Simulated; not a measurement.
All numbers below come from an electronic-structure code, DFT PBE, scalar-relativistic, plane waves, PAW. All cells share a 420 eV cutoff and Γ-centred k meshes spaced at most about 0.3 Å⁻¹ (about 0.25 or finer for metals, 2π included). No spin polarisation.

Each guess is relaxed in cell and atoms at zero pressure, on a coarse mesh first where it starts far from rest and then on a converged one. The steps can't lower the symmetry of the start, but it can rise. Energies are static (0 K, no zero-point motion).

Two unrelaxed guesses for BiSb2O2:

A.

```
CELL_PARAMETERS angstrom
-2.16101 2.16101 5.26398
2.16101 -2.16101 5.26398
2.16101 2.16101 -5.26398
ATOMIC_POSITIONS crystal
Sb 0.25000 0.75000 0.50000
Sb 0.75000 0.25000 0.50000
Bi 0.00000 0.00000 0.00000
O 0.38016 0.38016 0.00000
O 0.61984 0.61984 0.00000
```

B.

```
CELL_PARAMETERS angstrom
4.74825 0.00000 0.00000
-2.37413 4.11211 0.00000
0.00000 0.00000 6.05650
ATOMIC_POSITIONS crystal
Sb 0.33333 0.66667 0.00000
Sb 0.66667 0.33333 0.00000
Bi 0.00000 0.00000 0.00000
O 0.00000 0.00000 0.26180
O 0.00000 0.00000 0.73820
```

Question: Which guess leads to the lower structure, and by how much?

Answer: A ends lower, by 0.66 eV/atom. A: I4/mmm at 19.7 Å³/atom → I4/mmm at 22.5 Å³/atom; B: P6/mmm at 23.7 Å³/atom → P6/mmm at 32.1 Å³/atom. The shortest distance is 2.42 Å (Sb–O) in the end of A and 1.33 Å (O–O) in the end of B. The end of B holds O–O pairs (shortest 1.33 Å, as in superoxide); in the end of A the shortest O–O distance is 3.42 Å. End of A. Conventional cell: a = 4.829 Å, c = 9.632 Å. Sb is surrounded by 4 O at 2.42 Å; around Bi lie 2 O at 2.53 Å; O is surrounded by 4 Sb at 2.42 Å and 1 Bi at 2.53 Å. End of B. Conventional cell: a = 5.620 Å, c = 5.859 Å. Around Sb lie 3 Sb at 3.24 Å, 3 Bi at 3.24 Å and 6 O at 3.96 Å; Bi has 2 O at 2.26 Å and 6 Sb at 3.24 Å; around O lie 1 O at 1.33 Å, 1 Bi at 2.26 Å, 1 Bi at 3.59 Å and 6 Sb at 3.96 Å.

Ends held by symmetry can be saddle points. Neither end is the lowest form computed: that has space group I4/mmm (No. 139) and lies 0.34 eV/atom below the better end. Spin–orbit coupling, which can matter for Bi and Sb, is left out. In I4/mmm, P6/mmm an odd number of electrons in the primitive cell allows no gap without spin; a larger cell or a magnetic state could open one. Some types were kept out of the candidates beforehand, so the set may lack a known form.
